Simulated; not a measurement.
**Li started at a second open point in rocksalt LiF, 65 atoms, charge +1**

All numbers come from an electronic-structure code (PAW, plane waves, no spin–orbit coupling) at the single k point (¼, ¼, ¼) without its symmetry partners. The atoms were relaxed with PBEsol in a fixed cell; other functionals are single points on those atoms unless said otherwise. The valence top and gap of the host come from its small cell on a dense mesh, with the band extrema sought between the mesh points, lined up by the mean potential, PBEsol gap 9.05 eV, HSE06 gap 11.54 eV. The charge correction uses an assumed dielectric constant of 9.0.

Cell: a = 8.015 Å, b = 8.015 Å, c = 8.015 Å, α = 90.00°, β = 90.00°, γ = 90.00°.

Nearest atoms after relaxation, from the placed atom (for vacancies from the middle of the vacant sites): F at 1.73 Å, F at 1.73 Å, F at 1.73 Å, F at 1.73 Å, Li at 2.13 Å, Li at 2.13 Å, Li at 2.13 Å, Li at 2.13 Å.

Chemical potentials μ are those of reference phases of the elements at zero temperature by the same functional (the usual solids, diamond for C, grey Sn, and the molecules H2, N2, O2, F2, Cl2, Br2 and S8).

| functional | E(defect) − E(host) − Σ nμ + q·E_VBM (eV) | monopole (eV) | alignment (eV) | formation energy at E_F = VBM (eV) | moment (μB) | wall time, shared host |
| --- | --- | --- | --- | --- | --- | --- |
| PBEsol | -4.41 | 0.28 | 0.08 | -4.05 | 0 (no spin) | 4.5 s on NVIDIA GB300 (relaxation) |

**Question.** Estimate the formation energy and moment that HSE06 gives on these atoms.

**Answer.** -5.67 eV at E_F = VBM (-6.03 eV before the monopole term 0.28 eV and the alignment 0.08 eV), moment 0 (no spin).

**Question.** How does the monopole term follow by hand for this cubic cell?

**Answer.** q²·α·e²/(4πε₀)/(2εL) with the Madelung constant α = 2.837 and e²/4πε₀ = 14.40 eV·Å: 1 × 2.837 × 14.40 / (2 × 9.0 × 8.015) = 0.28 eV.

HSE06 one-electron levels near the gap (the ten most localised at most), from the host's valence top, not corrected for the charge's images:

| level (eV) | spin | filling | atoms sharing it | element of the atom with most weight |
| --- | --- | --- | --- | --- |
| -0.01 | both | 2.00 | 28.7 | spread |
| -0.01 | both | 2.00 | 28.7 | spread |

All elements are taken at their own reference at once; growth conditions shift these energies, within the limits that competing phases set.

One k point and a cell of this size can leave errors of several tenths of an eV in such numbers.
